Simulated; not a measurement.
The elements of this relaxed trial crystal are hidden behind letters.

```
lattice vectors (Å)
  -1.5136    1.5136    9.4352
   1.5136   -1.5136    9.4352
   1.5136    1.5136   -9.4352
fractional positions
X 0.0000 0.0000 0.0000
Z 0.3157 0.3157 0.0000
Z 0.6843 0.6843 0.0000
Q 0.1465 0.1465 0.0000
Q 0.8535 0.8535 0.0000
```

All numbers below come from an electronic-structure code, DFT PBE, scalar-relativistic, plane waves, PAW. Plane waves to 420 eV, an 18×18×18 mesh through Γ for the 5-atom cell and 0.10 eV Gaussian smearing; no spin polarisation.

| Item | Value |
| --- | --- |
| Space group | I4/mmm (No. 139) |
| Conventional cell | a = 3.027 Å, c = 18.870 Å |
| Volume per atom | 17.29 Å³ |
| Density | 8.22 g/cm³ |
| Formation energy | −1.62 eV/atom |
| Gap on the 18×18×18 mesh of the 5-atom cell | 0 eV (a metal) |

Energies are uncorrected and count from the elements' standard states at the same level.

Question: X is an s-block element of period 4, Z is a d-block element of period 6 and Q is a p-block element of period 2. Which elements are they?

Answer: X = K, Z = Hf, Q = O, so the formula is KHf2O2. Density times volume gives a mean mass of 8.22 × 17.29/1.6605 = 85.6 u per atom, and this set has 85.6 u. K has 2 O at 2.76 Å, 4 K at 3.03 Å, 8 Hf at 4.08 Å and 8 O at 4.10 Å; Hf has 4 O at 2.26 Å, 4 Hf at 3.03 Å, 1 O at 3.19 Å, 4 Hf at 3.28 Å and 4 K at 4.08 Å; O is surrounded by 4 Hf at 2.26 Å and 1 K at 2.76 Å. Other sets within the hints have nearly the same mass, so mass alone doesn't settle it; this one was computed.

These runs have no spin–orbit coupling, which can matter for Hf. An odd number of electrons in the primitive cell allows no gap without spin; a larger cell or a magnetic state could open one. A structure relaxed within its symmetry needn't be a true minimum.

Wall-clock times with 5 atoms in the input, where recorded: PBE single point, 9.3 s; PBE cell relaxation (2 runs), 3.6 to 22 min each. They ran on one thread of Arm Neoverse V1. Launch command: `dft run input.yaml --threads 1 --pin off --max-ram 2560MiB --backend cpu --events-out ev --progress --plain --runs-dir out`. Each time covers all that its run computed. The hosts were shared, so the times are rough. The program was a development build.
